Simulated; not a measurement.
Li₃LaTe: competing structures

These are results of DFT PBE, scalar-relativistic, plane waves, PAW, not measurements. All cells share a 420 eV cutoff and Γ-centred k meshes spaced at most about 0.3 Å⁻¹ (about 0.25 or finer for metals, 2π included). No spin polarisation.

Energies over the elements count from the elements' standard structures at the same level, with no fitted energy shifts.

Temperature and zero-point effects are left out. Larger cells and other orderings weren't all tried, so the list isn't exhaustive. Spin–orbit coupling, which can matter for Te, is left out. The reference form of Te is held partly by dispersion forces, which this level lacks.

Invented guesses were relaxed alike, and ends that match in structure were merged. ΔE counts from the first row. Coordination counts La or Li atoms around Te (for each partner element, those within 1.25 times its shortest distance or 1.15 times the sum of covalent radii, where it is the nearest in units of that sum or under 1.3; a plus sign parts groups by distance over the sum of covalent radii; the shortest distance is added where it exceeds 1.18 times the sum of covalent radii). The ends were matched against large subsets of the Crystallography Open Database and the Materials Project, so a missing match doesn't prove that a structure is unreported.

```
#         reached from             type and space group  atoms  Å³/atom     coordination  ΔE (meV/atom)  gap on mesh (eV)  in databases
1  SmSi3Rh type (I4mm)                   I4mm (No. 107)      5     24.5             Te 9              0              0.00      no match
2  CsInBr3 type (P4mm)                    P4mm (No. 99)      5     24.2             Te 9             13              0.00      no match
3          random cell                    R3m (No. 160)      5     30.3             Te 6            332              0.00      no match
4          random cell                 P4/mmm (No. 123)      5     31.0             Te 6            366              0.00      no match
5  TlHPd3 type (Pm-3m)  antiperovskite, Pm-3m (No. 221)      5     27.1           Te 6+8            415              0.00      no match
6  Mn3AgN type (Pm-3m)  antiperovskite, Pm-3m (No. 221)      5     36.2  Te 8 from 4.9 Å           1516              0.00      no match
```

The lowest: Space group I4mm (No. 107), tetragonal, a = 4.367 Å, c = 12.830 Å. Around Li on a site of symmetry 4mm lie 1 Te at 2.72 Å, 4 Li at 2.85 Å and 4 La at 3.46 Å; around Li on a site of symmetry 2mm lie 2 Li at 2.85 Å, 2 Te at 2.87 Å, 4 Li at 3.09 Å, 2 La at 3.73 Å and 2 La at 4.03 Å; around La lie 4 Te at 3.30 Å, 4 Li at 3.46 Å, 4 Li at 3.73 Å, 4 Li at 4.03 Å and 4 La at 4.37 Å; Te has 5 Li at 2.72–2.87 Å and 4 La at 3.30 Å. Its energy over the elements is −0.57 eV/atom. Whether it is stable depends on the other phases of the system, which aren't compared here. An observed structure of this formula, if there is one, may be missing.

```
Li La Te
1.0
    -2.18327    2.18327    6.41496
     2.18327   -2.18327    6.41496
     2.18327    2.18327   -6.41496
Li La Te
3 1 1
Direct
  0.40890 0.40890 0.00000
  0.26669 0.76669 0.50000
  0.76669 0.26669 0.50000
  0.03077 0.03077 0.00000
  0.62095 0.62095 0.00000
```

The second: Space group P4mm (No. 99), tetragonal, a = 4.354 Å, c = 6.392 Å. Li on a site of symmetry 2mm has 2 Li at 2.82 Å, 2 Te at 2.86 Å, 4 Li at 3.08 Å and 4 La at 3.80–3.93 Å; Li on a site of symmetry 4mm is surrounded by 1 Te at 2.74 Å, 4 Li at 2.82 Å and 4 La at 3.42 Å; around La lie 4 Te at 3.33 Å, 4 Li at 3.42 Å, 8 Li at 3.80–3.93 Å and 4 La at 4.35 Å; Te is surrounded by 5 Li at 2.74–2.86 Å and 4 La at 3.33 Å. Counting La or Li atoms around Te, the first and the second both have Te 9. Cells relaxed within their symmetry can be saddle points. Some candidate types were left out of the draw beforehand, so a known form may be missing.
